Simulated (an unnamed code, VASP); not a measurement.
# H4C12O in two plane-wave programs, part 2 of 2

Wanted: the spread between two codes on one cell, functional and k mesh. Of the first pair: The cell is taken from a series of runs on this material, whose earlier steps may have relaxed, scaled, displaced or heated it; both programs get it as it stands.

VASP 6.6.1 and the unnamed code.

So far: The starting structure; the unnamed code: single point, PBE, pair 1; VASP: single point, PBE, pair 1.

**4. Side by side**

Known differences besides the potentials themselves: the cutoff is 420 eV in the unnamed code and 520 eV in VASP (PREC = Accurate, projectors in real space). Total energies have different zeros and are not compared.

Compared:

| quantity | unnamed code | VASP | difference |
| --- | --- | --- | --- |
| gap on the k mesh (eV) | 2.843 | 2.846 | -0.003 |

Forces on 10 of the 34 atoms, those with the largest forces and the largest differences (eV/Å; atoms numbered as in POSCAR):

```csv
atom,"unnamed code x, y, z","VASP x, y, z"
O9,"0.018, -0.005, 0.015","-0.060, -0.005, 0.103"
O10,"0.018, -0.005, 0.015","-0.060, -0.005, 0.103"
C12,"-0.011, -0.004, 0.002","-0.024, -0.004, -0.104"
C27,"0.001, -0.019, -0.929","0.001, -0.019, -0.928"
C28,"0.001, -0.019, -0.929","0.001, -0.019, -0.928"
C29,"-0.001, 0.017, -0.848","-0.001, 0.017, -0.846"
C30,"-0.001, 0.017, -0.848","-0.001, 0.017, -0.846"
C31,"0.000, 0.001, 0.762","0.000, 0.001, 0.762"
C33,"0.000, 0.000, 0.788","0.000, -0.001, 0.788"
C34,"0.000, 0.000, 0.788","0.000, -0.001, 0.788"
```

The forces differ by 27 meV/Å r.m.s., which is 11.6 % of the r.m.s. force of 0.236 eV/Å (both taken over all components). A gap on the mesh is an upper bound, since the band edges may lie between its points. Where the cell holds vacuum, a pressure given here is an average over it and none of the material.

**5. The unnamed code: relaxation, PBE**

The two programs are compared at the cell with which this relaxation starts, whose forces are those of its first step.

The structure compared here is the start of the unnamed-code relaxation; VASP solves that cell, so the two are compared at the walk's first step.

Contents of input.yaml:

```yaml
crystal:
  lattice:
    - [5.044499777, 0.0, 0.0]
    - [2.5222498885, 4.3686649563, 0.0]
    - [0.0, 0.0, 21.5136689229]
  atoms:
    - { symbol: H, position: [0.174447426, 0.0, 0.674625466] }
    - { symbol: H, position: [0.674447426, 0.0, 0.674625466] }
    - { symbol: O, position: [0.0, 0.0, 0.656032636] }
    - { symbol: O, position: [0.5, 0.0, 0.656032636] }
    - { symbol: H, position: [0.0, 0.5, 0.639763909] }
    - { symbol: H, position: [0.5, 0.5, 0.639763909] }
    - { symbol: C, position: [0.0, 0.0, 0.592352191] }
    - { symbol: C, position: [0.5, 0.0, 0.592352191] }
    - { symbol: C, position: [0.0, 0.5, 0.592352191] }
    - { symbol: C, position: [0.5, 0.5, 0.592352191] }
    - { symbol: C, position: [0.833333333, 0.333333333, 0.568420796] }
    - { symbol: C, position: [0.333333333, 0.333333333, 0.568420796] }
    - { symbol: C, position: [0.833333333, 0.833333333, 0.568420796] }
    - { symbol: C, position: [0.333333333, 0.833333333, 0.568420796] }
    - { symbol: C, position: [0.833333333, 0.333333333, 0.496626612] }
    - { symbol: C, position: [0.333333333, 0.333333333, 0.496626612] }
    - { symbol: C, position: [0.833333333, 0.833333333, 0.496626612] }
    - { symbol: C, position: [0.333333333, 0.833333333, 0.496626612] }
    - { symbol: C, position: [0.166666667, 0.166666667, 0.472695217] }
    - { symbol: C, position: [0.666666667, 0.166666667, 0.472695217] }
    - { symbol: C, position: [0.166666667, 0.666666667, 0.472695217] }
    - { symbol: C, position: [0.666666667, 0.666666667, 0.472695217] }
    - { symbol: C, position: [0.166666667, 0.166666667, 0.400901033] }
    - { symbol: C, position: [0.666666667, 0.166666667, 0.400901033] }
    - { symbol: C, position: [0.166666667, 0.666666667, 0.400901033] }
    - { symbol: C, position: [0.666666667, 0.666666667, 0.400901033] }
    - { symbol: C, position: [0.0, 0.0, 0.376969639] }
    - { symbol: C, position: [0.5, 0.0, 0.376969639] }
    - { symbol: C, position: [0.0, 0.5, 0.376969639] }
    - { symbol: C, position: [0.5, 0.5, 0.376969639] }
    - { symbol: H, position: [0.0, 0.0, 0.325374534] }
    - { symbol: H, position: [0.5, 0.0, 0.325374534] }
    - { symbol: H, position: [0.0, 0.5, 0.325374534] }
    - { symbol: H, position: [0.5, 0.5, 0.325374534] }
kpoints:
  mp_grid: { grid: [6, 6, 1] }
scf:
  occupations: { method: fermi_dirac, width: 0.02 }
  n_extra_bands: 24
hamiltonian:
  xc: pbe
  pseudopotentials: { kind: paw }
output:
  forces: true
  write_potential: true
  volumetric_format: []
efield:
  axis: 3
  dipole_correction: true
relax:
  f_tol: 0.03
  max_steps: 70
  constraints: [{ sites: [22, 23, 24, 25, 26, 27, 28, 29, 30, 31, 32, 33] }]
```

Started as:

```sh
$ dft run input.yaml --threads 4 --pin off --max-ram 11264MiB --backend cpu --events-out ev --progress --plain --runs-dir out
```

Numbers of over 12 decimals in the logs are rounded to 6 here.

The program printed:

```text
[...]
Crystal: 34 atoms, lattice volume = 474.112 Å³
Basis set: ecut = 420 eV, 9317 PW (Γ), exchange–correlation on 72×72×288 points (8 copies of the dense FFT grid, shifted against one another)
Bands: 82, of which v1, the nominal top of the filled ones, is band 58 counted from 1 (57 counted from 0)
Symmetry: 2 space group operations
[...]
k-points: 20 of 36 (time reversal used)
[...]
- { symbol: C, position: [0.334014, 0.831993, 0.568983] }
[...]
- { symbol: C, position: [0.0, 0.0, 0.376969639] }
    - { symbol: C, position: [0.5, 0.0, 0.376969639] }
    - { symbol: C, position: [-5.551115123125783e-17, 0.500000, 0.376969639] }
    - { symbol: C, position: [0.500000, 0.500000, 0.376969639] }
    - { symbol: H, position: [0.0, 0.0, 0.325374534] }
    - { symbol: H, position: [0.5, 0.0, 0.325374534] }
    - { symbol: H, position: [-5.551115123125783e-17, 0.500000, 0.325374534] }
    - { symbol: H, position: [0.500000, 0.500000, 0.325374534] }
[key lines of the parts left out:]
Dipole field:    D = -0.047578 V/Å  (p = -0.124659 e·Å, saw-weighted, corrected)
Work function:   Φ+ = 3.2403 eV   Φ− = 2.2167 eV
```

Wall time 1.7 min (4 threads of Arm Neoverse V1, shared host); peak memory 1.3 GiB.

**6. VASP: single point, PBE, start cell, pair 2**

The same cell, functional, mesh and smearing now go to VASP, with its own data sets.

Contents of INCAR:

```
SYSTEM = H4C12O
PREC = Accurate
ENCUT = 520
EDIFF = 1E-06
NELM = 120
ISMEAR = -1
SIGMA = 0.02
LREAL = Auto
ALGO = Normal
GGA = PE
NBANDS = 84
LORBIT = 11
LWAVE = .FALSE.
LCHARG = .FALSE.
ISIF = 2
LDIPOL = .TRUE.
IDIPOL = 3
DIPOL = 0.5 0.5 0.496
LVHAR = .TRUE.
LASPH = .TRUE.
GGA_COMPAT = .FALSE.
EFERMI = MIDGAP
NELMDL = -8
KPAR = 4
```

Contents of POSCAR:

```
H4C12O
1.0
    5.0444997770      0.0000000000      0.0000000000
    2.5222498885      4.3686649563      0.0000000000
    0.0000000000      0.0000000000     21.5136689229
H O C
8 2 24
Direct
    0.1744474368      0.0000000000      0.6746254696
    0.6744474368      0.0000000000      0.6746254696
    0.0000000769      0.4999998906      0.6397639124
    0.5000000768      0.4999998906      0.6397639124
    0.0000000111      0.0000000000      0.3253745340
    0.5000000110      0.0000000000      0.3253745340
    0.0000000769      0.4999998906      0.3253745340
    0.5000000768      0.4999998906      0.3253745340
    0.0000000111      0.0000000000      0.6560326391
    0.5000000110      0.0000000000      0.6560326391
    0.0000000111      0.0000000000      0.5923521946
    0.5000000110      0.0000000000      0.5923521946
    0.0000000769      0.4999998906      0.5923521946
    0.5000000768      0.4999998906      0.5923521946
    0.8333333266      0.3333334130      0.5684208046
    0.3333333267      0.3333334130      0.5684208046
    0.8333333924      0.8333333035      0.5684208046
    0.3333333925      0.8333333035      0.5684208046
    0.8333333266      0.3333334130      0.4966266348
    0.3333333267      0.3333334130      0.4966266348
    0.8333333924      0.8333333035      0.4966266348
    0.3333333925      0.8333333035      0.4966266348
    0.1666666689      0.1666667065      0.4726951984
    0.6666666688      0.1666667065      0.4726951984
    0.1666667347      0.6666665970      0.4726951984
    0.6666667346      0.6666665970      0.4726951984
    0.1666666689      0.1666667065      0.4009010286
    0.6666666688      0.1666667065      0.4009010286
    0.1666667347      0.6666665970      0.4009010286
    0.6666667346      0.6666665970      0.4009010286
    0.0000000111      0.0000000000      0.3769696387
    0.5000000110      0.0000000000      0.3769696387
    0.0000000769      0.4999998906      0.3769696387
    0.5000000768      0.4999998906      0.3769696387
```

Contents of KPOINTS:

```
Automatic mesh
0
Gamma
6 6 1
0 0 0
```

PAW data sets: H, O and C (PBE family, release 64).

Started as:

```sh
$ mpirun -np 4 vasp_std
```

The program printed:

```text
[... set-up lines as in an earlier step ...]
 entering main loop
       N       E                     dE             d eps       ncg     rms          rms(c)
DAV:   1     0.835299957933E+03    0.83530E+03   -0.53543E+04  3360   0.120E+03
DAV:   2    -0.171882306425E+03   -0.10072E+04   -0.95606E+03  4716   0.294E+02
DAV:   3    -0.271507115513E+03   -0.99625E+02   -0.98836E+02  4032   0.926E+01
DAV:   4    -0.274124467394E+03   -0.26174E+01   -0.26079E+01  4496   0.173E+01
[...]
DAV:  26    -0.260648360343E+03   -0.94686E-05   -0.29049E-07  2768   0.140E-03    0.301E-04
DAV:  27    -0.260648364008E+03   -0.36655E-05   -0.16212E-07  2584   0.875E-04    0.113E-04
DAV:  28    -0.260648364600E+03   -0.59148E-06   -0.36083E-08  2776   0.560E-04
   1 F= -.26064836E+03 E0= -.26064836E+03  d E =0.000000E+00
```

OUTCAR, selected parts (step 6):

```text
  Total        6.7638366      3.7131462     11.2623831     -0.1268642     -0.7419383     -0.9082560
  in kB       22.8571649     12.5479074     38.0591908     -0.4287148     -2.5072466     -3.0692874
  external PRESSURE =      24.4880877 kB  Pullay stress =       0.0000000 kB

 POSITION                                       TOTAL-FORCE (eV/Angst)
 -----------------------------------------------------------------------------------
      0.88000      0.00000     14.51367         1.035211      0.040453     -0.033482
      3.40225      0.00000     14.51367         1.035211      0.040453     -0.033482
      1.26113      2.18433     13.76367         0.016936     -0.014112      3.024162
      3.78337      2.18433     13.76367         0.016936     -0.014112      3.024162
      0.00000      0.00000      7.00000        -0.000120     -0.000585      0.085957
      2.52225      0.00000      7.00000        -0.000120     -0.000585      0.085957
      1.26113      2.18433      7.00000         0.000568      0.001505      0.088640
      3.78337      2.18433      7.00000         0.000568      0.001505      0.088640
      0.00000      0.00000     14.11367        -1.599800     -0.181981      2.446359
      2.52225      0.00000     14.11367        -1.599800     -0.181981      2.446359
      0.00000      0.00000     12.74367         0.537450      0.187103     -1.961703
      2.52225      0.00000     12.74367         0.537450      0.187103     -1.961703
      1.26113      2.18433     12.74367        -0.015824     -0.145624     -3.488473
      3.78337      2.18433     12.74367        -0.015824     -0.145624     -3.488473
[...]
-----------------------------------------------------------------------------------
    total drift:                                0.001031     -0.000031     -0.045941

  FREE ENERGIE OF THE ION-ELECTRON SYSTEM (eV)
  ---------------------------------------------------
  free  energy   TOTEN  =      -260.6483645996 eV

  energy  without entropy=     -260.6483645996  energy(sigma->0) =     -260.64836460

[... 2 parts as in an earlier step ...]

[... 1 further part left out ...]
[key lines of the parts left out:]
E-fermi :   1.8311
```

**7. Comparison**

Forces on 9 of the 34 atoms, those with the largest forces and the largest differences (eV/Å; atoms numbered as in POSCAR):

```
atom         unnamed x, y, z            VASP x, y, z
  H1    0.945, 0.040, -0.112    1.035, 0.040, -0.033
  H3    0.017, -0.014, 3.012    0.017, -0.014, 3.024
  H4    0.017, -0.014, 3.012    0.017, -0.014, 3.024
  O9   -1.534, -0.181, 2.348   -1.600, -0.182, 2.446
 O10   -1.534, -0.181, 2.348   -1.600, -0.182, 2.446
 C11    0.564, 0.185, -1.817    0.537, 0.187, -1.962
 C12    0.564, 0.185, -1.817    0.537, 0.187, -1.962
 C13  -0.016, -0.145, -3.513  -0.016, -0.146, -3.488
 C14  -0.016, -0.145, -3.513  -0.016, -0.146, -3.488
```

The forces differ by 32 meV/Å r.m.s., which is 3.7 % of the r.m.s. force of 0.866 eV/Å (both taken over all components). Where the cell holds vacuum, a pressure given here is an average over it and none of the material.

**8. The unnamed code: relaxation, PBE**

This run makes the geometry at which the two programs are then compared.

The structure compared here is the end of the unnamed-code relaxation.

This is the run of step 5 again, met here at its other cell.

**9. VASP: single point, PBE, relaxed atoms in a fixed cell, pair 3**

The same cell, functional, mesh and smearing now go to VASP, with its own data sets.

Changes to INCAR since step 6:

```diff
@@ -17,3 +17,3 @@
 IDIPOL = 3
-DIPOL = 0.5 0.5 0.496
+DIPOL = 0.5 0.5 0.497
 LVHAR = .TRUE.
```

Contents of POSCAR:

```
H4C12O
1.0
    5.0444997770      0.0000000000      0.0000000000
    2.5222498885      4.3686649563      0.0000000000
    0.0000000000      0.0000000000     21.5136689229
H O C
8 2 24
Direct
    0.1695460215      0.0099068980      0.6748940918
    0.6695460215      0.0099068980      0.6748940918
    0.0015923611      0.4982337475      0.6426036704
    0.5015923611      0.4982337475      0.6426036704
    0.0000000000      0.0000000000      0.3253745340
    0.5000000000      0.0000000000      0.3253745340
    0.0000000000      0.5000000000      0.3253745340
    0.5000000000      0.5000000000      0.3253745340
    0.9915549200      0.9956516911      0.6594436770
    0.4915549200      0.9956516911      0.6594436770
    0.0000669022      0.9997623081      0.5924368150
    0.5000669022      0.9997623081      0.5924368150
    0.0007000739      0.4987047084      0.5916142129
    0.5007000739      0.4987047084      0.5916142129
    0.8331824445      0.3337221945      0.5686117871
    0.3331824445      0.3337221945      0.5686117871
    0.8340140598      0.8319928563      0.5689830947
    0.3340140598      0.8319928563      0.5689830947
    0.8337395416      0.3325337402      0.4966536452
    0.3337395416      0.3325337402      0.4966536452
    0.8329425640      0.8340311113      0.4967684285
    0.3329425640      0.8340311113      0.4967684285
    0.1666526881      0.1666949194      0.4726516449
    0.6666526881      0.1666949194      0.4726516449
    0.1666880098      0.6665980413      0.4728749718
    0.6666880098      0.6665980413      0.4728749718
    0.1666666670      0.1666666670      0.4009010330
    0.6666666670      0.1666666670      0.4009010330
    0.1666666670      0.6666666670      0.4009010330
    0.6666666670      0.6666666670      0.4009010330
    0.0000000000      0.0000000000      0.3769696390
    0.5000000000      0.0000000000      0.3769696390
    0.0000000000      0.5000000000      0.3769696390
    0.5000000000      0.5000000000      0.3769696390
```

KPOINTS is that of step 6.

Started as:

```sh
$ mpirun -np 4 vasp_std
```

The program printed:

```text
[... set-up lines as in an earlier step ...]
 entering main loop
       N       E                     dE             d eps       ncg     rms          rms(c)
[... 28 cycles as in an earlier step ...]
   1 F= -.26114861E+03 E0= -.26114861E+03  d E =0.000000E+00
```

OUTCAR, selected parts (step 9):

```text
[... 6 parts as in an earlier step ...]

[... 1 further part left out ...]
[key lines of the parts left out:]
E-fermi :   1.6203
```

**10. Comparison**

The two programs side by side:

```csv
quantity,unnamed code,VASP,difference
gap on the k mesh (eV),2.843,2.846,-0.003
```

Forces on 10 of the 34 atoms, those with the largest forces and the largest differences (eV/Å; atoms numbered as in POSCAR):

(Unchanged from step 4.)

The forces differ by 27 meV/Å r.m.s., which is 11.6 % of the r.m.s. force of 0.236 eV/Å (both taken over all components). A gap on the mesh is an upper bound, since the band edges may lie between its points. Where the cell holds vacuum, a pressure given here is an average over it and none of the material.

**11. Summary of results**

| Property | Result |
| --- | --- |
| r.m.s. force difference (single point, PBE, pair 1) | 12 % of the r.m.s. force |
| r.m.s. force difference (single point, PBE, start cell, pair 2) | 3.7 % of the r.m.s. force |
| r.m.s. force difference (single point, PBE, relaxed atoms in a fixed cell, pair 3) | 12 % of the r.m.s. force |

What this shows: The r.m.s. force difference is 12 % of the r.m.s. force (single point, PBE, pair 1), beyond the 3 % picked in this series as the mark of a large difference. What causes the difference of the single point, PBE, pair 1 pair stays open here. What causes the difference of the single point, PBE, start cell, pair 2 pair stays open here. What causes the difference of the single point, PBE, relaxed atoms in a fixed cell, pair 3 pair stays open here. Pairs 1 and 3 hold one cell, so they aren't independent. Such differences can come from data sets, numerical settings and the points named under the comparisons, not from the functional's error against experiment.

[Lines on the potential files, build, host, timing and source positions are cut from VASP's logs without a mark.]

[Logs are printed without paths, hosts, clocks, repeated set-up lines and the standing remarks that a program may print on its own settings, such as how far it seeks lower states.]

[Hosts, paths, dates, database ids (printed as entryN), source tags and the programs' standing remarks are cut or masked in the printed files.]

[VASP runs that did not converge can be left out without a line of their own.]
